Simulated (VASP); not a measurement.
A run of VASP 6.6.1 is set up as follows.

File INCAR:

```
SYSTEM = BeH2O2
ALGO = Fast
EDIFF = 1E-8
ENCUT = 520
GGA = PE
ISIF = 2
ISMEAR = -1
LASPH = .True.
LCHARG = .False.
LEFG = .True.
LREAL = Auto
LWAVE = .False.
NBANDS = 48
NELM = 100
PREC = Accurate
SIGMA = 0.02
```

File KPOINTS:

```
k-points
0
Gamma
  5 5 3
  0 0 0
```

File POSCAR:

```
BeH2O2
1.0
    4.5300000000      0.0000000000      0.0000000000
    0.0000000000      4.6210000000      0.0000000000
    0.0000000000      0.0000000000      7.0480000000
Be H O
4 8 8
Direct
    0.0423828762      0.6926185558      0.6260019200
    0.4576171238      0.3073814442      0.1260019200
    0.5423828762      0.8073814442      0.3739980800
    0.9576171238      0.1926185558      0.8739980800
    0.2767929780      0.0911398804      0.5789427397
    0.2232070220      0.9088601196      0.0789427397
    0.7767929780      0.4088601196      0.4210572603
    0.7232070220      0.5911398804      0.9210572603
    0.3537150594      0.4116717426      0.7850192773
    0.1462849406      0.5883282574      0.2850192773
    0.8537150594      0.0883282574      0.2149807227
    0.6462849406      0.9116717426      0.7149807227
    0.1720139461      0.1134891681      0.0559503050
    0.3279860539      0.8865108319      0.5559503050
    0.6720139461      0.3865108319      0.9440496950
    0.8279860539      0.6134891681      0.4440496950
    0.1565596117      0.3943109642      0.7259755269
    0.3434403883      0.6056890358      0.2259755269
    0.6565596117      0.1056890358      0.2740244731
    0.8434403883      0.8943109642      0.7740244731
```

Potentials or basis: VASP PAW PBE potentials, release 64 (Be, H, O).

Run with:

```bash
$ cat potpaw_PBE.64/Be/POTCAR potpaw_PBE.64/H/POTCAR potpaw_PBE.64/O/POTCAR > POTCAR
$ mpirun -np 1 vasp_std > vasp.out
```

**Question.** What does it give for the band gap on the k mesh?

**Answer.** 5.72 eV, direct.

**Question.** What does it give for the pressure?

**Answer.** 0.8 GPa.

Electric field gradients, principal values (V/Å²):
```tsv
atom	Vxx	Vyy	Vzz
1 Be	-0.134	-0.833	0.967
2 Be	-0.134	-0.833	0.967
3 Be	-0.134	-0.833	0.967
4 Be	-0.134	-0.833	0.967
5 H	-16.075	-17.811	33.887
6 H	-16.075	-17.811	33.887
7 H	-16.075	-17.811	33.887
8 H	-16.075	-17.811	33.887
9 H	-15.921	-17.442	33.363
10 H	-15.921	-17.442	33.363
11 H	-15.921	-17.442	33.363
12 H	-15.921	-17.442	33.363
13 O	-23.963	-74.093	98.056
14 O	-23.963	-74.093	98.056
15 O	-23.963	-74.093	98.056
16 O	-23.963	-74.093	98.056
17 O	-25.714	-71.773	97.487
18 O	-25.714	-71.773	97.487
19 O	-25.714	-71.773	97.487
20 O	-25.714	-71.773	97.487
```

Caveat: an odd mesh through Γ misses points on the zone boundary, where band edges often lie. As with any semilocal functional, this PBE gap is likely too small.

Time and hardware: the VASP run behind this (20 atoms in its input) took 5.3 min on one MPI rank of Intel Xeon Platinum 8175M (Skylake/Cascade Lake). The host was shared with other jobs, which can slow a run.
